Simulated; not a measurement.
Here is an unrelaxed guess for SrPrI.

```cif
data_structure
_symmetry_space_group_name_H-M 'P 1'
_symmetry_Int_Tables_number 1
_cell_length_a 5.5438
_cell_length_b 5.5438
_cell_length_c 8.0355
_cell_angle_alpha 90.000
_cell_angle_beta 90.000
_cell_angle_gamma 90.000
_cell_volume 246.96
loop_
_atom_site_label
_atom_site_type_symbol
_atom_site_fract_x
_atom_site_fract_y
_atom_site_fract_z
_atom_site_occupancy
Sr1 Sr 0.00000 0.50000 0.75800 1
Sr2 Sr 0.50000 0.00000 0.24200 1
Pr1 Pr 0.00000 0.00000 0.50000 1
Pr2 Pr 0.50000 0.50000 0.50000 1
I1 I 0.00000 0.00000 0.00000 1
I2 I 0.50000 0.50000 0.00000 1
```

Theory: DFT PBE, scalar-relativistic, plane waves, PAW, and for the lanthanide a 4f-in-core norm-conserving potential. Cutoff 660 eV; k points 4×4×2 on the computed 6-atom cell (Γ-centred); Gaussian smearing, width 0.10 eV; no spin polarisation.

The zero of energy is the elements' standard structures at the same level; no fitted shifts are applied.

Problem. How far from equilibrium is it?

Solution. The pressure is 1.7 GPa (the mean over three directions, positive in compression), the largest force is 1.46 eV/Å, and the energy is −0.13 eV/atom against the elements. The shortest distance is 3.39 Å.

Problem. Is it a good guess?

Solution. A rough one: relaxing gains about 0.27 eV/atom (the start's value is from the coarse mesh, so the gain is rough) in 17 ionic steps and ends at −0.40 eV/atom on the finer mesh. The symmetry stays P4/nmm (No. 129). The volume per atom grows by 18.9 %, from 41.2 to 48.9 Å³. The shortest distance goes from 3.39 Å (Sr–I) to 3.31 Å (Sr–I). The ratio c/a of the conventional cell changes by a factor of 1.37. Conventional cell: a = 5.290 Å, c = 10.494 Å. Sr has 4 I at 3.31 Å and 4 Pr at 4.19 Å; Pr is surrounded by 4 Pr at 3.74 Å and 4 Sr at 4.19 Å; around I lie 4 Sr at 3.31 Å and 4 I at 3.74 Å.

The last run used an 8×8×4 mesh (in the run's order of axes) for its 6-atom cell and Gaussian smearing of 0.10 eV. Spin–orbit coupling, which can matter for I, is left out. The reference form of I is held partly by dispersion forces, which this level lacks. The relaxation can't lower the symmetry of the start, and the grade says only how near the guess is to its own end. A structure relaxed within its symmetry needn't be a true minimum.

The lanthanide is trivalent by construction, without f bands, f moments or other valences. The reference runs of the other elements, and any phases without the lanthanide, used 420 eV, which shifts energies against them by under 10 meV/atom. The lanthanide's reference is the lowest of its hcp, dhcp and fcc cells.

Wall times with 6 atoms in the input, where recorded: PBE single point, 95 s; PBE cell relaxation (2 runs), 12 to 19 min each. They ran on one thread of Intel Xeon at 2.5 GHz (Skylake/Cascade Lake). Launch command: `dft run input.yaml --threads 1 --pin off --max-ram 2560MiB --backend cpu --events-out ev --progress --plain --runs-dir out`. This isn't a like-for-like benchmark. The hosts were shared, and the program was a development build.
